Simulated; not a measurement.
Computed with an electronic-structure code, DFT PBE, scalar-relativistic, plane waves, PAW. All cells share a 420 eV cutoff and Γ-centred k meshes spaced at most about 0.3 Å⁻¹ (about 0.25 or finer for metals, 2π included). No spin polarisation.

Each guess is relaxed in cell and atoms at zero pressure, on a coarse mesh first where it starts far from rest and then on a converged one. The steps can't lower the symmetry of the start, but it can rise. Energies are static (0 K, no zero-point motion).

Two unrelaxed guesses for MgNi3Te4:

A. (collinear spin from parallel moments)

```
CELL_PARAMETERS angstrom
5.70223 0.00000 0.00000
0.00000 5.70223 0.00000
0.00000 0.00000 5.70223
ATOMIC_POSITIONS crystal
Mg 0.00000 0.00000 0.00000
Ni 0.00000 0.50000 0.50000
Ni 0.50000 0.00000 0.50000
Ni 0.50000 0.50000 0.00000
Te 0.25000 0.25000 0.75000
Te 0.25000 0.75000 0.25000
Te 0.75000 0.25000 0.25000
Te 0.75000 0.75000 0.75000
```

B. (collinear spin from parallel moments)

```
CELL_PARAMETERS angstrom
4.29293 0.00000 0.00000
-2.14646 3.71779 0.00000
0.00000 0.00000 11.61706
ATOMIC_POSITIONS crystal
Mg 0.00000 0.00000 0.50000
Ni 0.00000 0.00000 0.00000
Ni 0.00000 0.00000 0.25000
Ni 0.00000 0.00000 0.75000
Te 0.33333 0.66667 0.12500
Te 0.33333 0.66667 0.62500
Te 0.66667 0.33333 0.37500
Te 0.66667 0.33333 0.87500
```

Question: Where do they end, and which end is lower?

Answer: B ends lower, by 83 meV/atom. A: P-43m at 23.2 Å³/atom → P-43m at 25.8 Å³/atom; B: P-3m1 at 23.2 Å³/atom → P-3m1 at 20.5 Å³/atom. Counting Te atoms around Mg and Ni (those within 1.25 times the shortest such distance or 1.15 times the sum of covalent radii), the end of A has Mg 4, Ni 4 and the end of B has Mg 6, Ni 6. End of A. Conventional cell: a = 5.913 Å. Mg has 4 Te at 2.79 Å; around Ni lie 4 Te at 2.49 Å; Te has 3 Ni at 2.49 Å and 1 Mg at 2.79 Å. End of B. Conventional cell: a = 4.102 Å, c = 11.235 Å. Around Mg lie 2 Ni at 2.94 Å and 6 Te at 2.95 Å; Ni on a site of symmetry -3m is surrounded by 2 Ni at 2.68 Å and 6 Te at 2.68 Å; Te on its first site is surrounded by 3 Ni at 2.65 Å and 3 Mg at 2.95 Å; 2 more sites not described.

Cells without such a test can be saddle points. Shaken at random and relaxed again, the end of B came back. These runs have no spin–orbit coupling, which can matter for Te.
